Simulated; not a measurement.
KLaSe2 in the NaFeO2-type structure

Computed with an electronic-structure code (plane waves, PAW, 420 eV cutoff): PBE, scalar-relativistic, no spin polarisation, 10×10×10 k-mesh, Gaussian smearing of 0.05 eV; PAW files: the program's generated set soft_2.

```cif
data_structure
_symmetry_space_group_name_H-M 'R-3m:H'
_symmetry_Int_Tables_number 166
_cell_length_a 4.4506
_cell_length_b 4.4506
_cell_length_c 23.0202
_cell_angle_alpha 90.000
_cell_angle_beta 90.000
_cell_angle_gamma 120.000
_cell_volume 394.89
loop_
_atom_site_label
_atom_site_type_symbol
_atom_site_symmetry_multiplicity
_atom_site_Wyckoff_symbol
_atom_site_fract_x
_atom_site_fract_y
_atom_site_fract_z
_atom_site_occupancy
K1 K 3 b 0.66667 0.33333 0.83333 1
La1 La 3 a 0.00000 0.00000 0.00000 1
Se1 Se 6 c 0.33333 0.66667 0.92957 1
```

This is a trial structure made by placing the elements on a prototype's sites, so it needn't be the stable form.

Question: Which orbitals make up the states within about 0.6 eV of each band edge?

Answer: Valence edge: Se 4p 90 %. Conduction edge: La 5d 58 %, La 4f 31 %. Shares are among the projected shells; the gap is 2.32 eV.

Density of states (tetrahedra, averaged over 0.3 eV; states/eV per cell of 4 atoms; energy in eV from the Fermi level; projections on Löwdin-orthogonalised atomic orbitals, summed over sites):

```csv
E,total,La 4f,Se 4p,La 5d,K 4s,La 6s
-3.70,0.0,0.0,0.0,0.0,0.0,0.0
-3.40,0.9,0.0,0.6,0.2,0.0,0.1
-3.10,4.2,0.0,2.9,0.7,0.1,0.4
-2.80,4.3,0.0,3.1,0.6,0.2,0.2
-2.50,7.1,0.0,5.3,1.5,0.1,0.1
-2.20,8.4,0.1,6.6,1.4,0.0,0.0
-1.90,4.1,0.1,3.4,0.4,0.0,0.0
-1.60,7.3,0.3,6.5,0.3,0.0,0.0
-1.30,3.6,0.2,3.3,0.1,0.0,0.0
-1.00,0.0,0.0,0.0,0.0,0.0,0.0
-0.70,0.0,0.0,0.0,0.0,0.0,0.0
-0.40,0.0,0.0,0.0,0.0,0.0,0.0
-0.10,0.0,0.0,0.0,0.0,0.0,0.0
0.20,0.0,0.0,0.0,0.0,0.0,0.0
0.50,0.0,0.0,0.0,0.0,0.0,0.0
0.80,0.0,0.0,0.0,0.0,0.0,0.0
1.10,0.1,0.0,0.0,0.1,0.0,0.0
1.40,1.7,0.2,0.1,1.1,0.0,0.0
1.70,5.1,2.2,0.2,2.3,0.1,0.0
2.00,19.9,17.8,0.1,1.4,0.0,0.0
2.30,22.6,20.3,0.4,1.4,0.1,0.1
2.60,4.5,2.7,0.3,1.2,0.1,0.0
2.90,3.1,0.9,0.3,1.3,0.3,0.1
3.20,3.7,0.6,0.4,2.0,0.4,0.1
3.50,5.1,0.4,0.5,3.4,0.4,0.1
3.80,3.9,0.1,0.3,2.9,0.3,0.0
4.10,2.4,0.1,0.2,0.9,0.4,0.1
```

Formal charges K⁺, La³⁺, Se²⁻ balance and leave closed shells on every ion, so a band insulator is expected, and the gap is 2.32 eV.

The lowest excitation takes an electron from Se back to La, as in polar semiconductors.

Kohn–Sham gaps of semilocal functionals lie under measured ones, often by a third or more. No spin–orbit coupling, a notable omission for heavy elements.

Time and hardware: the PBE single point behind this (4 atoms in its input) took 83 s of wall time on 2 threads of Arm Neoverse V2, with a peak memory of 1.3 GiB. Command: `dft run input.yaml --threads 2 --pin off --max-ram 2662MiB --backend cpu --events-out ev --progress --plain --runs-dir out`. The host was shared, and the program was a development build.
